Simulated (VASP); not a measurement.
Wanted: the native input for a VASP 6.6.1 run.

```
Task                   : single point
Functional             : r2SCAN
Potentials or basis    : VASP PAW PBE potentials, release 64 (Sn_d, S)
Cutoff                 : 520 eV
k mesh                 : 8 × 8 × 8
Occupations            : gaussian, width 0.01 eV
Spin                   : no spin polarisation
Dipole correction      : no
Further INCAR settings : ALGO = Normal; EDIFF = 1e-07; NBANDS = 20
```

The system is SnS2.

```xyz
3
Lattice="1.8543 1.0706 6.3013 -1.8543 1.0706 6.3013 0.0000 -2.1412 6.3013" Properties=species:S:1:pos:R:3 pbc="T T T"
Sn    0.0000    0.0000    0.0000
S     0.0000    0.0000    7.8972
S     0.0000    0.0000    4.7053
```

The cell was built by a generator and needn't be a form met in nature.

The cell isn't the ideal one: hydrostatic strain +3.6%.

These files were run (other wordings do the same):

POSCAR

```
SnS2
1.0
    1.8543228096      1.0705937733      6.3012793273
   -1.8543228096      1.0705937733      6.3012793273
    0.0000000000     -2.1411875466      6.3012793273
Sn S
1 2
Direct
    0.0000022510      0.0000022510      0.0000022510
    0.4177580772      0.4177580772      0.4177580772
    0.2489063385      0.2489063385      0.2489063385
```

INCAR.step1

```
PREC     = Accurate       # precision mode
ENCUT    = 520            # plane-wave cutoff, eV
ISMEAR   = 0              # smearing method
SIGMA    = 0.01           # smearing width, eV
LREAL    = False          # projectors in reciprocal space
LASPH    = True           # aspherical terms in the spheres
NELM     = 100            # most SCF steps
NBANDS   = 20             # bands
GGA      = PE             # functional
ALGO     = Normal         # electronic algorithm
EDIFF    = 1E-4           # SCF threshold, eV
LWAVE    = True           # write WAVECAR
LCHARG   = False          # write CHGCAR
```

INCAR.step2

```
PREC     = Accurate       # precision mode
ENCUT    = 520            # plane-wave cutoff, eV
EDIFF    = 1E-7           # SCF threshold, eV
ISMEAR   = 0              # smearing method
SIGMA    = 0.01           # smearing width, eV
LREAL    = False          # projectors in reciprocal space
LASPH    = True           # aspherical terms in the spheres
NELM     = 100            # most SCF steps
ALGO     = Normal         # electronic algorithm
ISIF     = 2              # what is computed and relaxed
LWAVE    = False          # write WAVECAR
LCHARG   = False          # write CHGCAR
METAGGA  = R2SCAN         # meta-GGA
LMIXTAU  = True         
NBANDS   = 20             # bands
ISTART   = 1
```

KPOINTS

```
regular mesh
0
Gamma
  8 8 8
```

Potentials or basis: VASP PAW PBE potentials, release 64 (Sn_d, S).

Launch:

```console
$ cat potpaw_PBE.64/Sn_d/POTCAR potpaw_PBE.64/S/POTCAR > POTCAR
$ cp INCAR.step1 INCAR
$ mpirun -np 1 vasp_std > vasp.out
$ cp INCAR.step2 INCAR
$ mpirun -np 1 vasp_std > vasp.out
```

Results of the run:

The pressure is -3.9 GPa and the largest force is 0.042 eV/Å. The band gap on the k mesh is 0.49 eV, indirect (least direct gap 0.89 eV).

Caveat: the PAW data sets were made with another functional, which shifts forces and pressure a little; spin-orbit coupling is left out, which moves the levels of the heavy elements.

Run time: 33 min on 1 thread of Intel(R) Xeon(R) Platinum 8375C CPU @ 2.90GHz (Ice Lake) (shared host), peak memory 0.43 GiB.
